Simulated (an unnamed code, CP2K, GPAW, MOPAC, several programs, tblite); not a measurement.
**InGaP2 (ordering on zincblende) from semi-empirical methods to plane-wave DFT**

An ordered 4-atom cell of InGaP2 on the zincblende lattice (R3m), relaxed with r2SCAN in the unnamed code, was computed with several methods. Space group R3m (No. 160), trigonal; conventional cell a = 4.015 Å, c = 19.755 Å, 22.98 Å³ an atom. Ga has 4 P at 2.35–2.43 Å; In has 4 P at 2.50–2.55 Å; P has 3 Ga at 2.43 Å and 1 In at 2.55 Å; P has 1 Ga at 2.35 Å and 3 In at 2.50 Å. No spin polarisation and no zero-point or thermal motion; the cell was built from a prototype and may be hypothetical.

Space group R3m:H (No. 160). a = 4.015 Å, b = 4.015 Å, c = 19.755 Å, α = 90.00°, β = 90.00°, γ = 120.00°

| atom | site | symmetry | x | y | z |
| --- | --- | --- | --- | --- | --- |
| Ga | 3a | 3m | 0.0000 | 0.0000 | 0.0002 |
| In | 3a | 3m | 0.3333 | 0.6667 | 0.1672 |
| P | 3a | 3m | 0.3333 | 0.6667 | 0.2965 |
| P | 3a | 3m | 0.0000 | 0.0000 | 0.1193 |

Gaps and times are for a single point on this cell; volume and bulk modulus come from each method's own relaxation or energy curve at fixed shape, which is too stiff where a cell has free coordinates or axes. Times are rough, from shared hosts (Intel Xeon Platinum 8375C CPU @ 2.90GHz), and each method has its own mesh and cell size. A double dagger marks a value from a curve with shape and coordinates held. PM6 (MOPAC) and PM7 (MOPAC): levels, charges or heat of formation failed a check of plausibility, so no values are given. PM6 (MOPAC), PM7 (MOPAC), GFN2-xTB (tblite) treat a cluster of cells at its zone centre, which samples few k points: where these miss a band edge, the gap comes out too large for that reason alone. Gaps from k meshes are read at a limited set of points (mesh, symmetry points, PBE's band edges), so each method's own least gap may be somewhat smaller. xTB and the PM methods were fitted mostly to molecules, and can miss a solid's gap by electronvolts. Minimal bases can be far off for gaps. GLLB-SC's gap includes the derivative discontinuity. d marks a direct gap, i an indirect one (no mark: not told apart), a dash a value that wasn't computed or didn't pass its checks.

```tsv
method	kind	gap (eV)	own volume (Å³/atom)	bulk modulus (GPa)	atoms computed	processor time
light PBE (260 eV and a coarse mesh)	light plane-wave	0.72 d	–	–	4	2.2 s
PBE	semilocal	0.68 d	23.64	67‡	4	13 s
PM6 (MOPAC)	semi-empirical	–	–	–	108	–
PM7 (MOPAC)	semi-empirical	–	–	–	108	–
r2SCAN	semilocal	1.08 d	22.98	77‡	4	28 s
PBE/single zeta (GPAW)	small basis	0.72 d	–	–	4	–
PBE/SZV (CP2K)	small basis	1.09 d	24.73‡	74‡	4	–
GFN2-xTB (tblite)	tight binding	1.26	–	–	108	–
PBE/DZVP (CP2K)	small basis	0.64 d	23.84‡	71‡	4	–
GLLB-SC (GPAW)	model potential	1.42	–	–	4	–
```

Against r2SCAN (1.08 eV) and with closed or daggered gaps left aside, the nearest gap at the points sampled is that of PBE/SZV (CP2K) (+0.01 eV) and the farthest that of PBE/DZVP (CP2K) (-0.44 eV). r2SCAN is only a yardstick of convenience: semilocal gaps usually lie below measured ones, which GLLB-SC and hybrids aim to mend.

Volumes against r2SCAN's: PBE +2.9 %.

Runs without a result: GFN1-xTB (tblite) (single point).

Spin-orbit coupling is left out, which matters wherever the heavy atoms make up the band edges.
